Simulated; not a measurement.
input.yaml:

```yaml
crystal:
  lattice:
    - [3.8776909706, 0.0, 0.0]
    - [0.0, 3.8776909706, 0.0]
    - [0.0, 0.0, 3.8776909706]
  atoms:
    - { symbol: La, position: [0.0, 0.0, 0.0] }
    - { symbol: Co, position: [0.5, 0.5, 0.5], spin: 2.12 }
    - { symbol: O, position: [0.0, 0.5, 0.5] }
    - { symbol: O, position: [0.5, 0.5, 0.0] }
    - { symbol: O, position: [0.5, 0.0, 0.5] }
basis:
  ecutwfc: 420
  ecutrho_ratio: 4
kpoints:
  mp_grid: { grid: [6, 6, 6] }
hamiltonian:
  xc: pbe
  hubbard: { sites: [{ species: Co, l: d, u_eff: 3.3 }] }
scf:
  occupations: { method: gaussian, width: 0.05 }
  lower_state_search: "off"
output:
  forces: true
  stress: true
  eigenvalues: true
  populations: true
  hubbard: { sites: [{ species: La, l: f }, { species: Co, l: d }] }
magnetization:
  spin_polarized: true
checkpoint:
  read: start.run
```

Launched as:
```sh
dft run input.yaml --threads 4 --pin off --max-ram 8192MiB --backend cpu --events-out ev --progress --plain --runs-dir out
```

The folder start.run holds the converged state of an earlier run on the same cell; the run starts from that state's density and uses only the symmetry operations that the state has.

The start was a prototype's sites filled with these elements; the Crystallography Open Database holds the compound in this structure. The ideal cubic cell shuts out tilts of the octahedra, which such structures often take.

Question: About how long does the run take on 4 threads of Intel(R) Xeon(R) 6975P-C (Granite Rapids), with other jobs on the host, and how much memory does it need?

Answer: About 3.5 s, with a peak of 0.83 GiB.

The output:

```
La: projections on atomic orbitals take those of the free atom [Kr 4d10] 4f0 5s2 5p6 5d1 6s2, of charge +0.00 (hamiltonian.pseudopotentials.projection_atoms); the dataset's partial waves leave at most 1.9e-5 of an orbital's norm unspanned inside its sphere
Co: projections on atomic orbitals take those of the free atom [Ne] 3s2 3p6 3d7 4s2, of charge +0.00 (hamiltonian.pseudopotentials.projection_atoms); the dataset's partial waves leave at most 1.4e-6 of an orbital's norm unspanned inside its sphere
O: projections on atomic orbitals take those of the free atom [He] 2s2 2p4, of charge +0.00 (hamiltonian.pseudopotentials.projection_atoms); the dataset's partial waves leave at most 1.9e-8 of an orbital's norm unspanned inside its sphere
Pseudopotentials: kind: paw
Pseudopotential: La, paw, valence charge 11, recommended cutoff 420 eV (normal), La.paw
Pseudopotential: Co, paw, valence charge 17, recommended cutoff 420 eV (normal), Co.paw
Pseudopotential: O, paw, valence charge 6, recommended cutoff 420 eV (normal), O.paw
Crystal: 5 atoms, lattice volume = 58.307 Å³
Basis set: ecut = 420 eV, 1141 PW (Γ), exchange–correlation on 54×54×54 points (8 copies of the dense FFT grid, shifted against one another)
Bands: 30, of which v1, the nominal top of the filled ones, is band 23 counted from 1 (22 counted from 0)
Symmetry: 2 space group operations
k-points: 112 of 216
Initial density: read from a saved state, or passed on in memory by an earlier SCF of this step, an earlier step, the calling program or the single point that the run made first
Starting moments: Σ|m| = 2.12 μB on 1 of 5 sites; this step starts from the density that it was given
Initial wavefunctions: pseudopotential atomic-orbital guess
Functional: x = pbe(κ = 0.804, μ = 0.21951), c = pbe(β = 0.06672)
iter 1 solved again at ethr=4.96e-8 eV; its pass at ethr=3.10e-3 eV (dr2=2.28e-5 eV) is discarded
```

SCF trace (energy estimate counted from the last row):
```
iteration  ΔE (eV)  density residual (eV)  M (μB)
        1    0.000                3.43e-8   2.000
        2    0.000                8.04e-9   2.000
```

```
SCF 1 converged in 2 iterations: F = -13080.329973 eV  dr2 = 8.04e-9
SCF converged after 2 iterations
Magnetization: 2.0000 μB (24.0000 up, 22.0000 down)
Absolute magnetization: 2.3316 μB (∫|ρ↑−ρ↓|, with the PAW one-centre terms)
Per-site moments (μB) at R_I (Å): [(0.00474, 1.13105), (1.92763, 0.79977), (-0.03196, 0.79977), (-0.03193, 0.79977), (-0.03194, 0.79977)]
Free energy (F): -13080.329973 eV
E sigma→0 (E₀):  -13080.329145 eV
Entropy (-TS):   -0.001656 eV (-0.331 meV/atom)
Fermi energy:    12.719499 eV
--- Forces (eV/Å), atoms counted from 1 ---
  atom   1  La     0.00000000     0.00000000     0.00000000
  atom   2  Co     0.00000000     0.00000000     0.00000000
  atom   3  O      0.00000000     0.00000000     0.00000000
  atom   4  O      0.00000000     0.00000000     0.00000000
  atom   5  O      0.00000000     0.00000000     0.00000000
--- Stress (GPa, compression-positive) ---
       -0.004820       0.332831       0.332760
        0.332845      -0.004937       0.332717
        0.332792       0.332735      -0.005083
  P = ⅓ Tr σ = -0.0049 GPa (-0.049 kbar)
--- Band table (eV; the first three rows and the last of 224) ---
  k-point 0 ↑: bands = ["-83.8277", "-47.6961", "-46.7588", "-46.7584", "-18.7140", "-5.7155", "-4.3597", "-4.3596", "-2.2470", "-2.2184", "-2.2184", "7.7183", "8.3471", "8.4236", "8.4237", "9.0534", "9.0534", "10.0156", "10.0158", "10.5202", "10.5202", "10.5807", "11.7153", "11.7529", "11.7529", "15.4048", "15.4048", "16.1768", "16.3639", "16.3640"]
  k-point 1 ↑: bands = ["-83.8277", "-47.6962", "-46.7589", "-46.7584", "-18.6978", "-5.7872", "-4.4921", "-4.3479", "-2.2105", "-2.1908", "-1.9571", "7.5994", "7.6524", "8.3356", "8.3440", "8.8204", "8.9722", "10.0108", "10.1241", "10.2304", "10.6238", "10.7302", "11.6623", "11.7195", "11.9548", "15.6769", "15.7828", "16.1688", "16.3313", "16.3331"]
  k-point 2 ↑: bands = ["-83.8278", "-47.6963", "-46.7592", "-46.7583", "-18.6649", "-6.0041", "-4.5564", "-4.3243", "-2.1540", "-2.1343", "-1.5429", "6.6893", "7.4064", "8.1826", "8.1946", "8.4159", "8.8580", "9.7003", "9.7723", "10.0296", "10.8659", "10.9502", "11.5369", "11.7241", "12.4985", "15.8982", "16.1155", "16.1533", "16.2755", "16.2796"]
  k-point 111 ↓: bands = ["-81.2916", "-44.8317", "-44.4795", "-44.4794", "-18.5403", "-4.6038", "-4.5962", "-4.5962", "-2.7271", "-2.7248", "-2.7248", "5.8352", "7.9671", "7.9672", "8.5883", "8.5883", "9.0798", "11.8315", "11.8315", "11.8348", "12.6010", "12.6010", "15.1122", "16.0736", "16.0736", "16.1131", "16.2791", "16.4934", "16.4934", "16.4991"]
--- Löwdin populations: 5 sites ---
  site symbol       q [e]    m [muB]
     0     La     10.0617     0.0191
     1     Co     15.6599     2.0425
     2      O      6.7073    -0.0240
     3      O      6.7073    -0.0240
     4      O      6.7073    -0.0240
--- Occupation matrices: 2 shells (run DFT+U table (all-electron-ortho-atomic); ε = 1.90e-2) ---
  La0 f_4F up     Tr n = 0.1257  λ = 0.009 0.009 0.009 0.010 0.029 0.029 0.030
  La0 f_4F dn     Tr n = 0.1240  λ = 0.008 0.009 0.009 0.011 0.028 0.028 0.030
  Co1 d_3D up     Tr n = 4.6130  λ = 0.814 0.814 0.995 0.995 0.997
  Co1 d_3D dn     Tr n = 2.5668  λ = 0.117 0.235 0.235 0.990 0.990
```

In short (PBE+U): pressure 0.0 GPa, gap on the mesh zero (metallic), site spin moments Co 1.93 μB.

Total energies depend on the potentials used, so only differences within one code and one set of settings carry meaning.

Open d and f shells can converge to several self-consistent states; this is the one that the run reached. Scalar-relativistic only: spin–orbit splittings of the heavy atoms' levels are missing. The order of the orbitals lowers the symmetry, along an axis that is one of several equivalent ones. Site moments are of spin, integrated over atomic spheres. No antiparallel order was tried.
